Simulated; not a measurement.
Convergence notes, G0W0 on KH (zincblende)

KH (zincblende), relaxed with r2SCAN; one-shot G0W0 without spin-orbit coupling. The cell comes from a prototype generator: it can be a known phase or a hypothetical one. Spin polarisation is off.

```xyz
2
Lattice="0.0000 3.1042 3.1042 3.1042 0.0000 3.1042 3.1042 3.1042 0.0000" Properties=species:S:1:pos:R:3 pbc="T T T"
K     0.0000    0.0000    0.0000
H     1.5521    1.5521    1.5521
```

Gaps are read over the mesh points alone. G0W0 here is at a finite number of bands, screening cutoff and k mesh, not at the basis limit.

| start | potentials | frequency model | mesh | empty bands | screening cutoff (eV) | Kohn-Sham gap (eV) | G0W0 gap (eV) | rough cost |
| --- | --- | --- | --- | --- | --- | --- | --- | --- |
| PBE | PAW | contour deformation | 4×4×4 | 97 | 80 | 3.64 | 5.74 | 11 core-seconds |
| HSE06 | PAW | contour deformation | 4×4×4 | 225 | 140 | 4.60 | 6.54 | 2.3 core-minutes |
| LDA | PAW | contour deformation | 4×4×4 | 225 | 140 | 3.29 | 5.62 | 70 core-seconds |
| r2SCAN | PAW | contour deformation | 4×4×4 | 225 | 140 | 3.95 | 6.11 | 70 core-seconds |
| PBE | PAW | Godby-Needs pole | 4×4×4 | 225 | 140 | 3.64 | 5.97 | 80 core-seconds |
| PBE | PAW | contour deformation | 6×6×6 | 97 | 80 | 3.65 | 5.74 | 70 core-seconds |

G0W0 moves the gap on the mesh from 3.64 eV (PBE) to 5.74 eV (X to L). Renormalisation factors Z lie between 0.71 and 0.82.

A 6×6×6 mesh in place of 4×4×4 changes the opening over PBE by -0.01 eV (the gap on the mesh by 0.00 eV). r2SCAN runs take a wave cutoff of 500 eV.

Hardware used for the timed runs behind this: 2 threads of Intel Xeon Platinum 8375C (Ice Lake). The hosts were shared, and the program was a development build.
